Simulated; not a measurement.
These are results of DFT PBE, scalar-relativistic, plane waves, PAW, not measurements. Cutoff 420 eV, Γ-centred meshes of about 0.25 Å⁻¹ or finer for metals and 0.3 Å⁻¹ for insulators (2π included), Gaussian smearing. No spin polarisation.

Temperature and zero-point effects are left out.

Compare these two cells of Ta₄Ge₃, each relaxed at this level.

A.

```
Ta Ge
1.0
    -5.09830    5.09830    2.43611
     5.09830   -5.09830    2.43611
     5.09830    5.09830   -2.43611
Ta Ge
8 6
Cartesian
  0.8620 2.2086 2.4361
  2.2086 0.8620 0.0000
  0.8620 7.9881 0.0000
  2.2086 -0.8620 2.4361
  4.2363 -2.8897 2.4361
  2.8897 5.9603 0.0000
  2.8897 4.2363 2.4361
  4.2363 2.8897 0.0000
  -1.4964 3.6019 2.4361
  3.6019 1.4964 2.4361
  1.4964 3.6019 0.0000
  6.5947 1.4964 0.0000
  0.0000 0.0000 1.2181
  0.0000 0.0000 3.6542
```

B.

```
Ta Ge
1.0
    -3.92441    3.92441    3.92441
     3.92441   -3.92441    3.92441
     3.92441    3.92441   -3.92441
Ta Ge
8 6
Direct
  0.84053 0.50000 0.00000
  0.50000 0.00000 0.34053
  0.50000 0.00000 0.84053
  0.00000 0.34053 0.50000
  0.65947 0.65947 0.65947
  0.00000 0.84053 0.50000
  0.34053 0.50000 0.00000
  0.15947 0.15947 0.15947
  0.12500 0.75000 0.87500
  0.87500 0.12500 0.75000
  0.75000 0.87500 0.12500
  0.25000 0.62500 0.37500
  0.62500 0.37500 0.25000
  0.37500 0.25000 0.62500
```

Task: Which would you expect to be lower, and how large is the difference?

Result: B is lower, by 48 meV/atom. A has space group I4/mcm (No. 140), 18.1 Å³/atom and no gap on its mesh; B has space group I-43d (No. 220), 17.3 Å³/atom and no gap. A holds Ge–Ge chains (shortest 2.44 Å); in B the shortest Ge–Ge distance is 3.67 Å. The denser one is the lower, and pressure would at first widen the difference. In A, Ta is surrounded by 6 Ge at 2.67–2.88 Å, 5 Ta at 2.87–3.09 Å and 2 Ta at 3.35 Å; Ge on a site of symmetry m2m has 8 Ta at 2.74–2.88 Å; Ge on a site of symmetry 422 has 2 Ge at 2.44 Å and 8 Ta at 2.67 Å. In B, Ta is surrounded by 6 Ge at 2.69–2.75 Å and 3 Ta at 2.95 Å; Ge has 8 Ta at 2.69–2.75 Å. Both come from trial cells of a structure search.

Spin–orbit coupling, which can matter for Ta, is left out. With atoms moved at random, B came back, yet its phonons dip to 7i cm⁻¹, so its stability is open. Other cells relaxed within their symmetry can be saddle points.

Wall time of the runs, where recorded: PBE cell relaxation (2 runs, 14 atoms), 3.5 to 7.6 min each on one thread; PBE phonon run, 20 min on 3 threads. They ran on Intel Xeon at 2.7 GHz. Launch command of the longest: `dft run input.yaml --threads 3 --pin off --max-ram 7680MiB --backend cpu --events-out ev --progress --plain --runs-dir out`. This isn't a like-for-like benchmark. The hosts were shared, and the program was a development build.
